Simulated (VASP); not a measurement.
Input of a VASP 6.6.1 run:

Contents of POSCAR:

```
AlHO2
1.0
    9.3400000000      0.0000000000      0.0000000000
    0.0000000000      2.8200000000      0.0000000000
    0.0000000000      0.0000000000      4.3350000000
Al H O
4 4 8
Direct
    0.8582166159      0.2500000000      0.0488873900
    0.1417833841      0.7500000000      0.9511126100
    0.6417833841      0.7500000000      0.5488873900
    0.3582166159      0.2500000000      0.4511126100
    0.0943399718      0.2500000000      0.4205245828
    0.9056600282      0.7500000000      0.5794754172
    0.4056600282      0.7500000000      0.9205245828
    0.5943399718      0.2500000000      0.0794754172
    0.1959702878      0.2500000000      0.6994299758
    0.8040297122      0.7500000000      0.3005700242
    0.3040297122      0.7500000000      0.1994299758
    0.6959702878      0.2500000000      0.8005700242
    0.0549957105      0.2500000000      0.2004487853
    0.9450042895      0.7500000000      0.7995512147
    0.4450042895      0.7500000000      0.7004487853
    0.5549957105      0.2500000000      0.2995512147
```

The input INCAR.step1:

```
ALGO = Normal
EDIFF = 1E-4
ENCUT = 520
GGA = PE
ISMEAR = -1
LASPH = T
LCHARG = F
LREAL = Auto
LWAVE = T
NBANDS = 46
NELM = 80
PREC = Accurate
SIGMA = 0.02
```

INCAR.step2

```
ALGO = Normal
EDIFF = 1E-8
ENCUT = 520
ISIF = 2
ISMEAR = -1
ISTART = 1
LASPH = T
LCHARG = F
LEFG = T
LMIXTAU = T
LREAL = Auto
LWAVE = F
METAGGA = R2SCAN
NBANDS = 46
NELM = 80
PREC = Accurate
SIGMA = 0.02
```

File KPOINTS:

```
k-points
0
Gamma
  3 8 5
```

Potentials or basis: VASP PAW PBE potentials, release 64 (Al, H, O).

Launch:

```console
$ cat potpaw_PBE.64/Al/POTCAR potpaw_PBE.64/H/POTCAR potpaw_PBE.64/O/POTCAR > POTCAR
$ cp INCAR.step1 INCAR
$ mpirun -np 1 vasp_std > vasp.out
$ cp INCAR.step2 INCAR
$ mpirun -np 1 vasp_std > vasp.out
```

Task: What does it give for the pressure?

Result: 2.6 GPa.

Task: Predict the largest force.

Result: 0.257 eV/Å.

Task: Predict the band gap on the k mesh.

Result: 7.12 eV, direct.

Forces on the atoms (eV/Å):
```
Al   0.052  0.000  0.005
Al  -0.052  0.000 -0.005
Al  -0.052  0.000  0.005
Al   0.052  0.000 -0.005
H   -0.106  0.000 -0.235
H    0.106  0.000  0.235
H    0.106  0.000 -0.235
H   -0.106  0.000  0.235
O    0.080  0.000  0.109
O   -0.080  0.000 -0.109
O   -0.080  0.000  0.109
O    0.080  0.000 -0.109
O    0.078  0.000  0.034
O   -0.078  0.000 -0.034
O   -0.078  0.000  0.034
O    0.078  0.000 -0.034
```

Caveat: the PAW data sets were made with another functional, which shifts forces and pressure a little; an odd mesh through Γ misses points on the zone boundary, where band edges often lie.

The VASP run behind this (16 atoms in its input) took 8.6 min on one MPI rank of Intel Xeon Platinum 8488C (Sapphire Rapids). The host was shared with other jobs, which can slow a run.
